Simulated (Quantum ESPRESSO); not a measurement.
Set up this calculation in Quantum ESPRESSO 7.5, as the native input.

```yaml
Task: single point
Functional: PBEsol
Potentials_or_basis: GBRV 1.5 PBEsol
Cutoff: 612 eV
Density_cutoff: 4898 eV
k_mesh: 7 × 7 × 7
Occupations: gaussian, width 0.05 eV
Spin: collinear spin, antiferromagnetic start
Starting_moments: "[3.0, 0.0, -3.0, -0.0] μB"
Hubbard_terms: Cr d U = 3 eV
Hubbard_projectors: ortho-atomic
Double: 1
Start_of_the_occupations: atomic
Moments_locked: none
Magnetic_state_asked_for: afm_doubled
Formal_shell_electrons: 1 d3, 3 d3
SCF_threshold: 1.6e-07 Ry
Most_SCF_iterations: 100
Mixing_ndim: 20
Mixing_beta: 0.7
```

Crystal: CrN.

```xyz
4
Lattice="2.8962 0.0000 0.0000 -2.8962 5.0164 0.0000 0.0000 0.0000 2.8266" Properties=species:S:1:pos:R:3 pbc="T T T"
Cr    0.0000    0.0000    0.0000
N     1.4481    0.8361    1.4133
Cr   -1.4481    2.5082    0.0000
N     0.0000    3.3443    1.4133
```

The cell comes from a database or a generator and needn't be the stable form of this composition.

One way to write it, as run:

pw.in

```
&CONTROL
  calculation = 'scf'
  prefix = 'pwscf'
  outdir = './tmp'
  pseudo_dir = './pseudo'
  tprnfor = .true.
  tstress = .true.
  disk_io = 'nowf'
/
&SYSTEM
  ibrav = 0
  nat = 4
  ntyp = 4
  ecutwfc = 45
  ecutrho = 360
  nbnd = 30
  occupations = 'smearing'
  smearing = 'gaussian'
  degauss = 0.00367493
  nspin = 2
  starting_magnetization(1) = 0.2143
  starting_magnetization(2) = 0
  starting_magnetization(3) = -0.2143
  starting_magnetization(4) = -0
/
&ELECTRONS
  conv_thr = 1.6d-07
  electron_maxstep = 100
  mixing_beta = 0.7
  mixing_ndim = 20
/
ATOMIC_SPECIES
Cr1   51.9961 cr_pbesol_v1.5.uspp.F.UPF
N1    14.0070 n_pbesol_v1.2.uspp.F.UPF
Cr2   51.9961 cr_pbesol_v1.5.uspp.F.UPF
N2    14.0070 n_pbesol_v1.2.uspp.F.UPF
CELL_PARAMETERS angstrom
   2.8962474700    0.0000000000    0.0000000000
  -2.8962474600    5.0164477600    0.0000000000
   0.0000000000    0.0000000000    2.8265940400
ATOMIC_POSITIONS crystal
Cr1    0.0000000000    0.0000000000    0.0000000000
N1     0.6666666667    0.1666666667    0.5000000000
Cr2    0.0000000000    0.5000000000    0.0000000000
N2     0.6666666667    0.6666666667    0.5000000000
K_POINTS automatic
7 7 7 0 0 0
HUBBARD {ortho-atomic}
U Cr1-3d 3.0
U Cr2-3d 3.0
```

Potentials or basis: GBRV 1.5 PBEsol.

Launch:

```console
$ OMP_NUM_THREADS=1 mpirun -n 2 pw.x -nk 2 -in pw.in > pw.out
```

It gave:

```
Pressure                                              : -23.9 GPa
Largest force                                         : 0.124 eV/Å
Band gap on the k mesh                                : 0.15 eV
Net moment                                            : 0.00 μB per cell
Absolute moment                                       : 6.51 μB per cell
Site moments                                          : Cr +2.63, -2.63; N -0.16, +0.16 μB
Valence electrons inside the program's atomic spheres : Cr 11.40; N 4.65
```

Caveat: an odd mesh through Γ misses points on the zone boundary, where band edges often lie.

It took 72 s on 2 MPI ranks on Intel(R) Xeon(R) Processor @ 2.70GHz, with other jobs on the host, peak memory 0.4 GiB a rank.
